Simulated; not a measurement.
Elements on the sites of an ideal bcc lattice, at a guessed lattice constant:

```
CELL_PARAMETERS angstrom
-3.44541 -3.44541 3.44541
-3.44541 3.44541 -3.44541
1.72271 -5.16812 -5.16812
ATOMIC_POSITIONS crystal
Be 0.16667 0.66667 0.66667
Be 0.16667 0.16667 0.66667
Be 0.33333 0.33333 0.33333
Al 0.50000 0.50000 0.00000
Al 0.00000 0.50000 0.00000
Al 0.00000 0.00000 0.00000
Ca 0.66667 0.66667 0.66667
Ca 0.66667 0.16667 0.66667
Ca 0.50000 0.00000 0.00000
Zn 0.83333 0.83333 0.33333
Zn 0.33333 0.83333 0.33333
Zn 0.83333 0.33333 0.33333
```

Cell and atoms were relaxed without symmetry on coarser meshes and computed once more. Theory: DFT PBE, scalar-relativistic, plane waves, PAW.

Cutoff 420 eV; k points 5×6×6 on the computed 12-atom cell (Γ-centred); Gaussian smearing, width 0.10 eV; no spin polarisation.

The relaxation ran on 3×3×2 (shifted) and then 4×4×4 k points with a smearing of 0.1 eV, from sites shaken by 0.02 Å.

Question: What does the relaxation give?

Answer: A volume of 19.45 Å³/atom and no gap on the mesh. It lies 0.05 eV/atom below the elements' standard states (static lattices, no corrections for gases). The atoms leave their sites by 1.19 Å (root mean square) and 1.61 Å at most, and the cell stretches by up to 35.2 % at fixed volume, so the lattice hasn't survived.

```yaml
crystal:
  lattice:
    - [-4.56567, -3.29667, 3.14311]
    - [-4.57933, 3.12813, -3.31797]
    - [1.99734, -3.92132, -3.92820]
  atoms:
    - { symbol: Be, position: [0.19926, 0.44230, 0.74404] }
    - { symbol: Be, position: [0.18219, 0.09103, 0.57612] }
    - { symbol: Be, position: [0.16486, 0.34216, 0.36517] }
    - { symbol: Al, position: [0.42155, 0.43965, 0.14661] }
    - { symbol: Al, position: [0.01864, 0.58473, 0.07353] }
    - { symbol: Al, position: [0.06166, 0.18070, 0.92939] }
    - { symbol: Ca, position: [0.85681, 0.74832, 0.58235] }
    - { symbol: Ca, position: [0.60557, 0.28519, 0.65030] }
    - { symbol: Ca, position: [0.43605, 0.90068, 0.04911] }
    - { symbol: Zn, position: [0.95634, 0.96200, 0.20291] }
    - { symbol: Zn, position: [0.31956, 0.72733, 0.50003] }
    - { symbol: Zn, position: [0.78509, 0.30378, 0.19903] }
```

Cost: 2 runs of about 19 core-minutes in all (earlier runs that led there not counted), on Intel Xeon Processor @ 2.50GHz (Skylake/Cascade Lake) (shared hosts).